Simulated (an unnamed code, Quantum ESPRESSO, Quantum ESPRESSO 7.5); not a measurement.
## B chain with one Cu atom in line: ballistic transmission

How well does the junction conduct in the ballistic limit? It is: B chain with one Cu atom in line.

Calculated with Quantum ESPRESSO 7.5; plane-wave DFT, LDA, GBRV ultrasoft pseudopotentials (cross-check by the unnamed code with PAW datasets).

## 1. The structure

The cell holds 13 atoms: 12 B and 1 Cu. Its edges and angles: a = 7.500 Å, b = 7.500 Å, c = 20.875 Å, α = 90.0°, β = 90.0°, γ = 90.0°. Regions: left lead, 6 atoms (6 B); channel, 1 atom (1 Cu); right lead, 6 atoms (6 B). Vacuum lies along a and b. The structure is stacked along c, and the current runs across the ab planes.

## 2. SCF with pw.x

One periodic cell holds a stretch of lead, the junction and more lead; the atoms stay as built.

scf.in reads:

```
&control
  prefix = 'scf'
  outdir = './out'
  pseudo_dir = './pseudo'
  calculation = 'scf'
  tprnfor = .true.
/
&system
  ibrav = 0
  nat = 13
  ntyp = 2
  ecutwfc = 34
  ecutrho = 170
  occupations = 'smearing'
  smearing = 'mv'
  degauss = 0.01
/
&electrons
  conv_thr = 1e-07
  mixing_beta = 0.25
  electron_maxstep = 120
  mixing_mode = 'local-TF'
/
ATOMIC_SPECIES
  B   10.8100  b_lda_v1.4.uspp.F.UPF
  Cu  63.5460  cu_lda_v1.2.uspp.F.UPF
CELL_PARAMETERS angstrom
  7.50000000000000 0.00000000000000 0.00000000000000
  0.00000000000000 7.50000000000000 0.00000000000000
  0.00000000000000 0.00000000000000 20.87480000000000
ATOMIC_POSITIONS crystal
  B   0.500000000000 0.500000000000 0.000000000000
  B   0.500000000000 0.500000000000 0.074252208404
  B   0.500000000000 0.500000000000 0.148504416809
  B   0.500000000000 0.500000000000 0.222756625213
  B   0.500000000000 0.500000000000 0.297008833618
  B   0.500000000000 0.500000000000 0.371261042022
  Cu  0.500000000000 0.500000000000 0.462873895798
  B   0.500000000000 0.500000000000 0.554486749574
  B   0.500000000000 0.500000000000 0.628738957978
  B   0.500000000000 0.500000000000 0.702991166382
  B   0.500000000000 0.500000000000 0.777243374787
  B   0.500000000000 0.500000000000 0.851495583191
  B   0.500000000000 0.500000000000 0.925747791596
K_POINTS automatic
  1 1 3 0 0 0
```

Launch:

```
OMP_NUM_THREADS=1 mpirun -n 2 pw.x -nk 1 -in scf.in > scf.out
```

What it wrote:

```text
Program PWSCF v.7.5 starts
[citation notice left out]

     Parallel version (MPI & OpenMP), running on       2 processor cores
     Number of MPI processes:                 2
     Threads/MPI process:                     1

     MPI processes distributed on     1 nodes
[...]
Current dimensions of program PWSCF are:
     Max number of different atomic species (ntypx) = 10
     Max number of k-points (npk) =  40000
     Max angular momentum in pseudopotentials (lmaxx) =  4
     Message from routine setup:
     using ibrav=0 with symmetry is DISCOURAGED, use correct ibrav instead

     R & G space division:  proc/nbgrp/npool/nimage =       2
     Subspace diagonalization in iterative solution of the eigenvalue problem:
     a serial algorithm will be used

     Parallelization info
     --------------------
     sticks:   dense  smooth     PW     G-vecs:    dense   smooth      PW
     Min        1354    1088    276               148194   106122   13626
     Max        1355    1089    277               148205   106129   13631
     Sum        2709    2177    553               296399   212251   27257

     Using Slab Decomposition

     bravais-lattice index     =            0
     lattice parameter (alat)  =      14.1729  a.u.
     unit-cell volume          =    7923.9450 (a.u.)^3
     number of atoms/cell      =           13
     number of atomic types    =            2
     number of electrons       =        55.00
     number of Kohn-Sham states=           34
     kinetic-energy cutoff     =      34.0000  Ry
     charge density cutoff     =     170.0000  Ry
     scf convergence threshold =      1.0E-07
     mixing beta               =       0.2500
     number of iterations used =            8  local-TF  mixing
     Exchange-correlation= SLA  PZ   NOGX NOGC
                           (   1   1   0   0   0   0   0)

     celldm(1)=  14.172946  celldm(2)=   0.000000  celldm(3)=   0.000000
     celldm(4)=   0.000000  celldm(5)=   0.000000  celldm(6)=   0.000000

     crystal axes: (cart. coord. in units of alat)
               a(1) = (   1.000000   0.000000   0.000000 )
               a(2) = (   0.000000   1.000000   0.000000 )
               a(3) = (   0.000000   0.000000   2.783307 )

     reciprocal axes: (cart. coord. in units 2 pi/alat)
               b(1) = (  1.000000  0.000000  0.000000 )
               b(2) = (  0.000000  1.000000  0.000000 )
               b(3) = (  0.000000  0.000000  0.359285 )

     PseudoPot. # 1 for B  read from file:
     ./pseudo/b_lda_v1.4.uspp.F.UPF
     Pseudo is Ultrasoft + core correction, Zval =  3.0
     Generated by new atomic code, or converted to UPF format
     Using radial grid of  781 points,  4 beta functions with:
                l(1) =   0
                l(2) =   0
                l(3) =   1
                l(4) =   1
     Q(r) pseudized with  8 coefficients,  rinner =    1.100   1.100   1.100

     PseudoPot. # 2 for Cu read from file:
     ./pseudo/cu_lda_v1.2.uspp.F.UPF
     Pseudo is Ultrasoft + core correction, Zval = 19.0
     Generated by new atomic code, or converted to UPF format
     Using radial grid of  867 points,  6 beta functions with:
                l(1) =   0
                l(2) =   0
                l(3) =   1
                l(4) =   1
                l(5) =   2
                l(6) =   2
     Q(r) pseudized with  8 coefficients,  rinner =    1.150   1.150   1.150
                                                       1.150   1.150

     atomic species   valence    mass     pseudopotential
     B                 3.00    10.81000     B ( 1.00)
     Cu               19.00    63.54600     Cu( 1.00)

      8 Sym. Ops. (no inversion) found

   Cartesian axes

     site n.     atom                  positions (alat units)
         1        B      tau(   1) = (   0.5000000   0.5000000   0.0000000  )
         2        B      tau(   2) = (   0.5000000   0.5000000   0.2066667  )
         3        B      tau(   3) = (   0.5000000   0.5000000   0.4133333  )
         4        B      tau(   4) = (   0.5000000   0.5000000   0.6200000  )
         5        B      tau(   5) = (   0.5000000   0.5000000   0.8266667  )
         6        B      tau(   6) = (   0.5000000   0.5000000   1.0333333  )
         7        Cu     tau(   7) = (   0.5000000   0.5000000   1.2883200  )
         8        B      tau(   8) = (   0.5000000   0.5000000   1.5433067  )
         9        B      tau(   9) = (   0.5000000   0.5000000   1.7499733  )
        10        B      tau(  10) = (   0.5000000   0.5000000   1.9566400  )
        11        B      tau(  11) = (   0.5000000   0.5000000   2.1633067  )
        12        B      tau(  12) = (   0.5000000   0.5000000   2.3699733  )
        13        B      tau(  13) = (   0.5000000   0.5000000   2.5766400  )

     number of k points=     2  Marzari-Vanderbilt smearing, width (Ry)=  0.0100
                       cart. coord. in units 2pi/alat
        k(    1) = (   0.0000000   0.0000000   0.0000000), wk =   0.6666667
        k(    2) = (   0.0000000   0.0000000   0.1197616), wk =   1.3333333

     Dense  grid:   296399 G-vectors     FFT dimensions: (  60,  60, 180)

     Smooth grid:   212251 G-vectors     FFT dimensions: (  54,  54, 150)

     Estimated max dynamical RAM per process >     632.53 MB

     Estimated total dynamical RAM >       1.24 GB

     Initial potential from superposition of free atoms

     starting charge      53.9971, renormalised to      55.0000

     negative rho (up, down):  7.957E-04 0.000E+00
     Starting wfcs are   61 randomized atomic wfcs

     total cpu time spent up to now is        2.2 secs

     per-process dynamical memory:   132.5 Mb

     Self-consistent Calculation

     iteration #  1     ecut=    34.00 Ry     beta= 0.25
     Davidson diagonalization with overlap
     ethr =  1.00E-02,  avg # of iterations =  2.0

     negative rho (up, down):  3.469E-03 0.000E+00

     total cpu time spent up to now is        6.5 secs

     total energy              =    -479.02624735 Ry
     estimated scf accuracy    <      16.91518610 Ry

     iteration #  2     ecut=    34.00 Ry     beta= 0.25
[...]
negative rho (up, down):  6.628E-02 0.000E+00

[...]
total energy              =    -477.30791425 Ry
     estimated scf accuracy    <      10.28748496 Ry

     iteration #  3     ecut=    34.00 Ry     beta= 0.25
[...]
negative rho (up, down):  5.184E-02 0.000E+00

[...]
total energy              =    -478.26387069 Ry
     estimated scf accuracy    <       1.72676906 Ry

     iteration #  4     ecut=    34.00 Ry     beta= 0.25
[...]
negative rho (up, down):  2.294E-02 0.000E+00

[...]
total energy              =    -478.04509645 Ry
     estimated scf accuracy    <       1.11077990 Ry

     iteration #  5     ecut=    34.00 Ry     beta= 0.25
[...]
negative rho (up, down):  2.629E-02 0.000E+00

[...]
total energy              =    -478.05492036 Ry
     estimated scf accuracy    <       1.02888025 Ry

     iteration #  6     ecut=    34.00 Ry     beta= 0.25
[...]
negative rho (up, down):  3.317E-02 0.000E+00

[...]
total energy              =    -478.02706403 Ry
     estimated scf accuracy    <       0.65946395 Ry

     iteration #  7     ecut=    34.00 Ry     beta= 0.25
[...]
negative rho (up, down):  2.989E-02 0.000E+00

[...]
total energy              =    -478.03711764 Ry
     estimated scf accuracy    <       0.13133117 Ry

     iteration #  8     ecut=    34.00 Ry     beta= 0.25
[...]
negative rho (up, down):  3.338E-02 0.000E+00

[...]
total energy              =    -478.01926595 Ry
     estimated scf accuracy    <       0.51237204 Ry

     iteration #  9     ecut=    34.00 Ry     beta= 0.25
[...]
negative rho (up, down):  2.633E-02 0.000E+00

[...]
total energy              =    -478.01770253 Ry
     estimated scf accuracy    <       0.09192288 Ry

     iteration # 10     ecut=    34.00 Ry     beta= 0.25
[...]
negative rho (up, down):  2.033E-02 0.000E+00

[...]
total energy              =    -478.02422590 Ry
     estimated scf accuracy    <       0.00892276 Ry

     iteration # 11     ecut=    34.00 Ry     beta= 0.25
[...]
negative rho (up, down):  1.470E-02 0.000E+00

[...]
total energy              =    -478.02453951 Ry
     estimated scf accuracy    <       0.00770582 Ry

     iteration # 12     ecut=    34.00 Ry     beta= 0.25
[...]
negative rho (up, down):  6.286E-03 0.000E+00

[...]
total energy              =    -478.02454152 Ry
     estimated scf accuracy    <       0.00584560 Ry

     iteration # 13     ecut=    34.00 Ry     beta= 0.25
[...]
negative rho (up, down):  6.305E-03 0.000E+00

[...]
total energy              =    -478.02502881 Ry
     estimated scf accuracy    <       0.00222942 Ry

     iteration # 14     ecut=    34.00 Ry     beta= 0.25
[...]
negative rho (up, down):  3.422E-03 0.000E+00

[...]
total energy              =    -478.02497573 Ry
     estimated scf accuracy    <       0.00050821 Ry

[...]
iteration # 17     ecut=    34.00 Ry     beta= 0.25
[...]
negative rho (up, down):  4.842E-04 0.000E+00

[...]
total energy              =    -478.02504089 Ry
     estimated scf accuracy    <       0.00012158 Ry

     iteration # 18     ecut=    34.00 Ry     beta= 0.25
[...]
negative rho (up, down):  3.559E-04 0.000E+00

[...]
total energy              =    -478.02505428 Ry
     estimated scf accuracy    <       0.00000209 Ry

     iteration # 19     ecut=    34.00 Ry     beta= 0.25
[...]
negative rho (up, down):  2.351E-04 0.000E+00

[...]
total energy              =    -478.02505302 Ry
     estimated scf accuracy    <       0.00000896 Ry

     iteration # 20     ecut=    34.00 Ry     beta= 0.25
[...]
negative rho (up, down):  1.960E-05 0.000E+00

[...]
total energy              =    -478.02505293 Ry
     estimated scf accuracy    <       0.00000094 Ry

     iteration # 21     ecut=    34.00 Ry     beta= 0.25
[...]
negative rho (up, down):  1.555E-05 0.000E+00

[...]
total energy              =    -478.02505375 Ry
     estimated scf accuracy    <       0.00000055 Ry

     iteration # 22     ecut=    34.00 Ry     beta= 0.25
[...]
negative rho (up, down):  2.035E-05 0.000E+00

[...]
total energy              =    -478.02505386 Ry
     estimated scf accuracy    <       0.00000024 Ry

     iteration # 23     ecut=    34.00 Ry     beta= 0.25
[...]
negative rho (up, down):  1.111E-05 0.000E+00

[...]
total energy              =    -478.02505385 Ry
     estimated scf accuracy    <       0.00000032 Ry

     iteration # 24     ecut=    34.00 Ry     beta= 0.25
[...]
negative rho (up, down):  1.557E-05 0.000E+00

[...]
End of self-consistent calculation

          k = 0.0000 0.0000 0.0000 ( 26481 PWs)   bands (ev):

  -115.3036 -73.3833 -72.9878 -72.9878 -12.4877 -12.2894 -12.0528 -11.7050
   -11.2423 -10.5572 -10.0109  -9.1368  -8.7317  -7.8591  -7.7270  -7.1945
    -6.5854  -6.5854  -5.8748  -5.8738  -5.4907  -5.4907  -5.3661  -5.1475
    -5.1475  -5.1149  -4.8416  -4.8416  -4.1084  -4.1084  -3.5637  -3.5637
    -2.2991  -2.2991

          k = 0.0000 0.0000 0.1198 ( 26561 PWs)   bands (ev):

  -115.3036 -73.3834 -72.9879 -72.9879 -12.4854 -12.3012 -12.0239 -11.7453
   -11.1942 -10.6284  -9.9078  -9.3017  -8.5024  -8.1395  -7.5211  -7.2444
    -6.5860  -6.5860  -5.8749  -5.8741  -5.4760  -5.4760  -5.3666  -5.2108
    -5.2108  -5.1146  -4.7208  -4.7208  -4.2773  -4.2773  -3.3619  -3.3619
    -2.5771  -2.5771

     the Fermi energy is    -4.6849 ev

!    total energy              =    -478.02505390 Ry
     estimated scf accuracy    <       0.00000004 Ry
     smearing contrib. (-TS)   =      -0.00187475 Ry
     internal energy E=F+TS    =    -478.02317915 Ry

     The total energy is F=E-TS. E is the sum of the following terms:
     one-electron contribution =    -786.08346164 Ry
     hartree contribution      =     395.57715842 Ry
     xc contribution           =     -70.87647015 Ry
     ewald contribution        =     -16.64040578 Ry

     convergence has been achieved in  24 iterations

     negative rho (up, down):  1.557E-05 0.000E+00

     Forces acting on atoms (cartesian axes, Ry/au):

     atom    1 type  1   force =     0.00000000    0.00000000   -0.00774513
     atom    2 type  1   force =     0.00000000    0.00000000   -0.00736297
     atom    3 type  1   force =     0.00000000    0.00000000    0.01350688
     atom    4 type  1   force =     0.00000000    0.00000000    0.01074673
     atom    5 type  1   force =     0.00000000    0.00000000   -0.07187162
     atom    6 type  1   force =     0.00000000    0.00000000    0.05159458
     atom    7 type  2   force =     0.00000000    0.00000000   -0.00000387
     atom    8 type  1   force =     0.00000000    0.00000000   -0.05159130
     atom    9 type  1   force =     0.00000000    0.00000000    0.07186710
     atom   10 type  1   force =     0.00000000    0.00000000   -0.01074130
     atom   11 type  1   force =     0.00000000    0.00000000   -0.01350230
     atom   12 type  1   force =     0.00000000    0.00000000    0.00735094
     atom   13 type  1   force =     0.00000000    0.00000000    0.00775226

     Total force =     0.128367     Total SCF correction =     0.000126

[...]
=------------------------------------------------------------------------------=
   JOB DONE.
=------------------------------------------------------------------------------=
```

Run time: 1.9 min. Hardware: 2 MPI ranks of Arm Neoverse V1, shared host; peak memory 1.2 GiB; 3.4 min of CPU time.

Numbers from this step:

* free energy: -6503.8622 eV
* Fermi energy: -4.685 eV

The program's own clock; routines nest. Time by routine:

```tsv
routine	wall time (s)	calls
PWSCF	112.3	1
electrons	108.7	1
c_bands	41.08	24
cegterg	40.14	48
fftw	31.93	9240
h_psi	31.63	166
sum_band	27.62	24
vloc_psi	26.18	166
mix_rho	24.26	24
newd	15.37	25
ffts	15.28	2878
calbec	4.1	222
s_psi	2.89	166
h_psi:calbec	2.78	166
```

The run needed 24 iterations to bring the estimated error under 1e-07 Ry; the largest force on any atom, held or free, is 1.85 eV/Å.

(Continued in part 2 of 4.)

[Logs are printed without paths, hosts, clocks, repeated set-up lines and the standing remarks that a program may print on its own settings, such as how far it seeks lower states.]

[Hosts, paths, dates, database ids (printed as entryN), source tags and the programs' standing remarks are cut or masked in the printed files.]

[Maps of the electrostatic potential energy from the unnamed code leave out the sawtooth potential of an applied field or a dipole correction, so their vacuum need not be flat; planar profiles and work functions include it.]
